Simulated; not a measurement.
Be₃CdS₄ under compression: one row to predict

It was reached by relaxing an invented guess, and it needn't be the stable form of this composition.

Theory: DFT PBE, scalar-relativistic, plane waves, PAW. Settings of the last relaxation (16-atom cell): 420 eV, 4×4×4 k points, Gaussian smearing of 0.02 eV, no spin polarisation.

Space group Pmn2_1 (No. 31). a = 7.262 Å, b = 6.250 Å, c = 5.945 Å, α = 90.00°, β = 90.00°, γ = 90.00°
| atom | site | symmetry | x | y | z |
| --- | --- | --- | --- | --- | --- |
| Be | 2a | m.. | 0.5000 | 0.8152 | 0.9995 |
| Be | 4b | 1 | 0.7495 | 0.3393 | 0.9992 |
| Cd | 2a | m.. | 0.5000 | 0.1617 | 0.5044 |
| S | 2a | m.. | 0.5000 | 0.7836 | 0.3575 |
| S | 4b | 1 | 0.7785 | 0.3528 | 0.3567 |
| S | 2a | m.. | 0.5000 | 0.1540 | 0.9267 |

The cell was set to several volumes, with shape and atoms relaxed at each where symmetry leaves them free. Pressure is positive in compression, and energies count from the lowest row.

| row | V (Å³/atom) | P (GPa) | ΔE (meV/atom) | gap on mesh (eV) |
| --- | --- | --- | --- | --- |
| 1 | 14.838 | 13.10 | 74.4 | 3.30 |
| 2 | 15.344 | ? | ? | ? |
| 3 | 15.850 | 5.57 | 16.7 | 3.30 |
| 4 | 16.356 | 2.57 | 3.9 | 3.27 |
| 5 | 16.862 | -0.01 | 0.0 | 3.22 |
| 6 | 17.368 | -2.24 | 3.6 | 3.15 |
| 7 | 17.873 | -4.15 | 13.8 | 3.08 |
| 8 | 18.548 | -6.30 | 35.9 | 2.96 |

Task: Find B = −V·ΔP/ΔV from rows 4 and 6 and from rows 1 and 3, and from the two its slope B′ and its value B0 at zero pressure.

Result: Rows 4 and 6 give −(16.356 + 17.368)/2 × (-2.24 − (2.57))/(17.368 − 16.356) = 80.1 GPa at a mean pressure of 0.16 GPa. Rows 1 and 3 give −(14.838 + 15.850)/2 × (5.57 − (13.10))/(15.850 − 14.838) = 114.2 GPa at a mean pressure of 9.34 GPa. So B′ = (114.2 − 80.1)/(9.34 − (0.16)) = 3.71 and B0 = 80.1 − 3.71 × (0.16) = 79.5 GPa. A third-order Birch–Murnaghan fit to all the energies gives B0 = 79.8 GPa and B′ = 3.9.

Task: Estimate the pressure and energy of row 2.

Result: From row 5, V0 = 16.862 × (1 + (-0.01)/79.5) = 16.860 Å³/atom. Murnaghan's form P = (B0/B′)·[(V0/V)^B′ − 1] gives (79.5/3.71) × [(16.860/15.344)^3.71 − 1] = 8.97 GPa; the computed pressure is 9.05 GPa, so the estimate is off by -0.08 GPa. The work of compression from row 3, with the mean of the two pressures, gives ΔE = 16.7 + (8.97 + 5.57)/2 × (15.850 − 15.344)/160.2 × 1000 = 39.7 meV/atom (1 eV/Å³ = 160.2 GPa); the computed value is 39.6 meV/atom.

Task: Fit the gap against pressure through the other rows and estimate it at the computed pressure of row 2.

Result: Over the 7 rows the mean pressure is 1.2200 GPa and the mean gap is 3.183 eV. The sums of products of deviations are S_xx = 260.8 and S_xy = 4.315, so the slope is 4.315/260.8 = 0.01655 (r = 0.85, rms misfit 0.06 eV). At 9.05 GPa the line gives 3.183 + (0.01655) × (9.05 − 1.2200) = 3.31 eV. The computed value is 3.31 eV, so the line is off by 0.00 eV, less than the largest miss among the fitted rows (0.10 eV). The rows follow a line poorly: the gap bends, or the lowest transition changes along the series.

Kohn–Sham gaps at this level usually fall short of measured ones. All volumes keep the k mesh of the relaxed cell. A later test with randomly moved atoms came back to the same energy, though modes that don't fit the test's cell weren't probed.

Wall time of the runs with 16 atoms in the input, where recorded: PBE cell relaxation (2 runs), 59 s to 4 min each; PBE fixed-volume relaxation (7 runs), 3 to 4.6 min each. They ran on one thread of AMD EPYC 7R43 (Zen 3). Launch command: `dft run input.yaml --threads 1 --pin off --max-ram 2560MiB --backend cpu --events-out ev --progress --plain --runs-dir out`. The times give a sense of scale, and aren't a controlled comparison. The hosts were shared, so the times are rough. The program was a development build.
